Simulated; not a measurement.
**Bands of YAs**

```yaml
crystal:
  lattice:
    - [0.00000, 3.23533, 3.23533]
    - [3.23533, 0.00000, 3.23533]
    - [3.23533, 3.23533, 0.00000]
  atoms:
    - { symbol: Y, position: [0.00000, 0.00000, 0.00000] }
    - { symbol: As, position: [0.25000, 0.25000, 0.25000] }
```

Atom numbers follow the list: Y1, As2.

The structure comes from a relaxation in the same program, started in the zincblende type, and has space group F-43m. Whether it is a known phase or the ground state wasn't checked.

All numbers below come from DFT, PBE, all-electron LAPW, scalar-relativistic.

Numerical set-up: a Γ-centred 9×9×9 k mesh, Fermi–Dirac smearing of 0.03 eV, basis error target 0.5 meV/atom, no spin polarisation.

Points in fractions of the reciprocal vectors of this cell: Γ (0, 0, 0), X (-0.5, -0.5, 0), U (-0.375, -0.375, 0.25), K (-0.375, 0, 0.375), L (0, 0, 0.5), W (-0.5, -0.25, 0.25). The path joins them by straight lines in the order Γ–X–U–K–Γ–L–W–X; legs that retrace an earlier one aren't tabulated. Energies are in eV from the top of the valence band.

**Question.** List the levels at K between -8 and 4 eV.

**Answer.** -1.57, -0.65, -0.12, 1.78, 3.43, 3.47.

**Question.** List the levels at Γ between -8 and 4 eV.

**Answer.** -0.73 (×3), 2.55, 3.24 (×2).

**Question.** List the levels at X between -8 and 4 eV.

**Answer.** -1.97, 0.00 (×2), 1.59, 3.31.

**Question.** What is the band gap?

**Answer.** 1.59 eV, direct at X (-0.5, -0.5, 0).

Kohn–Sham gaps of semilocal functionals usually fall short of measured ones.

Run time: the run behind this (2 atoms in its input) needed 38 s on one thread of Intel Xeon Platinum 8259CL (Skylake/Cascade Lake). Launch command: `dft run input.yaml --threads 1 --pin off --max-ram 2048MiB --backend cpu --events-out ev --progress --plain --runs-dir out`. The host was shared with other jobs. The program was a development build.
